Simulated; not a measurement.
Nb2SiB2: competing structures

Level of theory: DFT PBE, scalar-relativistic, plane waves, PAW. All cells share a 420 eV cutoff and Γ-centred k meshes spaced at most about 0.3 Å⁻¹ (about 0.25 or finer for metals, 2π included). No spin polarisation.

The zero of energy is the elements' standard structures at the same level; no fitted shifts are applied.

These are static total energies at zero pressure. The comparison covers the computed candidates alone.

Invented guesses were relaxed alike, and ends that match in structure were merged. ΔE counts from the first row. Coordination counts B or Si atoms around Nb (for each partner element, those within 1.25 times its shortest distance or 1.15 times the sum of covalent radii, where it is the nearest in units of that sum or under 1.3; a plus sign parts groups by distance over the sum of covalent radii). The ends were matched against large subsets of the Crystallography Open Database and the Materials Project, so a missing match doesn't prove that a structure is unreported.

| # | reached from | type and space group | atoms | Å³/atom | coordination | ΔE (meV/atom) | gap on mesh (eV) | in databases |
| --- | --- | --- | --- | --- | --- | --- | --- | --- |
| 1 | LaAg2Ge2 type (I4/mmm) | I4/mmm (No. 139) | 5 | 12.5 | Nb 8 | 0 | 0.00 | no match |
| 2 | TbAl2Si2 type (P-3m1) | P-3m1 (No. 164) | 5 | 13.2 | Nb 8 | 121 | 0.00 | no match |
| 3 | random cell | P4/mmm (No. 123) | 5 | 16.8 | Nb 4+4 | 722 | 0.00 | no match |
| 4 | random cell | P6/mmm (No. 191) | 5 | 14.6 | Nb 2+6 | 1318 | 0.00 | no match |

The lowest: Space group I4/mmm (No. 139), tetragonal, a = 2.897 Å, c = 14.925 Å. Nb is surrounded by 4 B at 2.39 Å, 4 Si at 2.75 Å and 4 Nb at 2.90 Å; Si is surrounded by 8 Nb at 2.75 Å and 4 Si at 2.90 Å; B has 4 B at 2.05 Å and 4 Nb at 2.39 Å. Its energy over the elements is −0.04 eV/atom. Whether it is stable depends on the other phases of the system, which aren't compared here. An observed structure of this formula, if there is one, may be missing.

```
Nb Si B
1.0
    -1.44839    1.44839    7.46249
     1.44839   -1.44839    7.46249
     1.44839    1.44839   -7.46249
Nb Si B
2 1 2
Cartesian
  0.0000 0.0000 5.6270
  0.0000 0.0000 9.2979
  0.0000 0.0000 0.0000
  0.0000 1.4484 3.7312
  1.4484 0.0000 3.7312
```

The second: Space group P-3m1 (No. 164), trigonal, a = 4.068 Å, c = 4.618 Å. Nb is surrounded by 5 B at 2.28–2.35 Å and 3 Si at 2.63 Å; Si is surrounded by 6 B at 2.61 Å and 6 Nb at 2.63 Å; around B lie 5 Nb at 2.28–2.35 Å and 3 Si at 2.61 Å. Counting B or Si atoms around Nb, the first and the second both have Nb 8. Cells relaxed within their symmetry can be saddle points. Some types were kept out of the candidates beforehand, so the set may lack a known form.
